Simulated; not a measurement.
## Te4Mo3 under strain: Mo-97 nuclear quadrupole resonance

Cell: a measured structure from the Crystallography Open Database (COD), relaxed with PBE at fixed cell and then changed (z stretched by 3 %, ions relaxed).

```xyz
14
Lattice="5.0895 2.9384 4.0081 -5.0895 2.9384 4.0081 0.0000 -5.8768 4.0081" Properties=species:S:1:pos:R:3 pbc="T T T"
Te    0.0000    0.0000    3.4143
Te    0.0000    0.0000    8.6099
Te    1.3512    2.9454    6.9987
Te   -3.2264   -0.3025    6.9987
Te    1.8752   -2.6429    6.9987
Te   -1.3512   -2.9454    5.0255
Te    3.2264    0.3025    5.0255
Te   -1.8752    2.6429    5.0255
Mo    3.5444    3.0764    5.1578
Mo   -4.4365    1.5313    5.1578
Mo    0.8921   -4.6078    5.1578
Mo   -3.5444   -3.0764    6.8664
Mo    4.4365   -1.5313    6.8664
Mo   -0.8921    4.6078    6.8664
```

Atoms are numbered from 1 in the order listed; like atoms form one site, named after its first atom.

All values are calculated (DFT, PBE, plane waves and PAW, scalar-relativistic, 420 eV cutoff, Γ-centred 5×5×5 k-points, Fermi–Dirac smearing 0.05 eV), not measured.

Mo-97: I = 5/2, Q = 255.0 mb (year-2017 value). Static lattice, zero field.

Task: The simulated lines lie at 3.03, 5.46 MHz. What are |C_Q|, η and |V_zz| at Mo?

Result: For I = 5/2 and η = 0 the lines are 3|C_Q|/20 and twice that; η pulls their ratio below 2. Here |C_Q| = 18.5 MHz, η = 0.29 and |V_zz| = 3.00 × 10²¹ V/m². The calculation gives V_zz positive; the lines don't show the sign. The site has 4 Mo at 2.69–2.77 Å, 5 Te at 2.74–2.87 Å.

With no gap above 0.1 eV, as in a metal, the gradients converge slowly in k; expect changes of a tenth or more on a denser mesh. Without spin–orbit coupling the gradients at and beside Te can be off by some per cent, at some sites by more.

The run behind this (14 atoms in its input) took 30 s of wall time on 4 threads of Intel Xeon 6975P-C (Granite Rapids), with a peak memory of 1.8 GiB. Launch command: `dft run input.yaml --threads 4 --pin off --max-ram 8192MiB --backend cpu --events-out ev --progress --plain --runs-dir out`. The host was shared, so the time is rough. The program was a development build.
